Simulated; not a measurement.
Structures of LiPO₃: which is lowest?

Plane-wave DFT with scalar-relativistic PAW potentials, cutoff 420 eV, Γ-centred meshes chosen by cell and gap, Gaussian smearing with energies taken to zero width. Every cell was relaxed (cell and atoms) in a run of its own, within the symmetry of its start. Functional: PBE.

Relaxed structures (starts from databases or built by putting these elements on another compound's sites):
A. R-3c, 10 atoms in the computed cell, a = 4.687 Å, c = 11.722 Å; sites (symmetry × multiplicity) Li 32 × 6, P -3. × 6, O .2 × 18; start: built
B. R-3c, 10 atoms in the computed cell, a = 5.053 Å, c = 15.493 Å; sites (symmetry × multiplicity) Li -3. × 6, P 32 × 6, O .2 × 18; start: built

Task: Rank them by energy. Could pressure change the order?

Result:
| structure | group | E − E(lowest) (meV/atom) | V (Å³/atom) | gap on mesh (eV) |
| --- | --- | --- | --- | --- |
| B | R-3c | 0.0 | 11.42 | 3.70 |
| A | R-3c | 253 | 7.43 | 3.24 |

B is lowest, 253 meV/atom under A. A is denser by 3.99 Å³/atom, so pressure favours it: ΔE/ΔV, with ΔE in eV and 1 eV/Å³ = 160.2 GPa, gives about 10 GPa for equal enthalpy if both cells were rigid, a rough figure since the two compress differently. Other structures may lie lower than all of these, and vibrations aren't counted.

Run times: of two timed runs behind this (PBE cell relaxation; inputs of 10 atoms), the shorter needed 26 s of wall time and the longer 60 s, on one thread of Arm Neoverse V1 or Intel Xeon at 2.7 GHz. Launch command: `dft run input.yaml --threads 1 --pin off --max-ram 2560MiB --backend cpu --events-out ev --progress --plain --runs-dir out`. The hosts were shared with other jobs. The program was a development build.
